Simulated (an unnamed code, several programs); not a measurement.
An ordered 6-atom cell of CaZn2Se3 on the rocksalt lattice (I4/mmm), relaxed with PBE in the unnamed code (plane waves, PAW): it is tetragonal, I4/mmm (No. 139); a = 4.016 Å, c = 16.356 Å in the conventional setting, 21.98 Å³ an atom. Around Ca lie 6 Se at 2.84–2.88 Å; around Se lie 5 Zn at 2.53–2.84 Å and 1 Ca at 2.88 Å; around Zn lie 6 Se at 2.53–2.84 Å; around Se lie 2 Zn at 2.76 Å and 4 Ca at 2.84 Å. The cell was then scaled with its shape and fractional coordinates held, which makes it stiffer than a relaxed compression. (Calculated; spin-unpolarised; the phase may be known or hypothetical.)

```tsv
V (Å³/atom)	E (meV/atom)
20.664	16.07
21.324	3.77
21.983	0.00
23.302	13.04
```

(1) Pass a cubic E = c₀ + c₁u + c₂u² + c₃u³, with u = V − 21.818 Å³, through these points.

(2) Where is the minimum, and what bulk modulus follows?

(3) Predict the energy and the pressure at the withheld volume, 22.643 Å³.

Answers

(1) c₀ = 0.21, c₁ = -2.714, c₂ = 8.723, c₃ = -0.7209 (meV and Å³).

(2) dE/du = 0 at u = +0.159, so V₀ = 21.98 Å³. B = V₀ d²E/dV² = 21.98 × (2c₂ + 6c₃u) = 21.98 × 16.759 = 368 meV/Å³, and 1 meV/Å³ is 0.16022 GPa: 59 GPa. A third-order Birch-Murnaghan fit to all five points gives 21.98 Å³ and 58 GPa.

(3) With u = +0.825: E ≈ 3.50 meV and P = −dE/dV ≈ -1.64 GPa. The run gives 3.46 meV and, from its stress, -1.63 GPa.

Cost: 5 of the runs behind this (PBE single point; inputs of 6 atoms) took 23 to 28 s of wall time each (median 25 s), on 2 threads of Arm Neoverse N1. Launch command: `dft run input.yaml --threads 2 --pin off --max-ram 3686MiB --backend cpu --events-out ev --progress --plain --runs-dir out`. The hosts were shared with other jobs. The unnamed code was a development build.
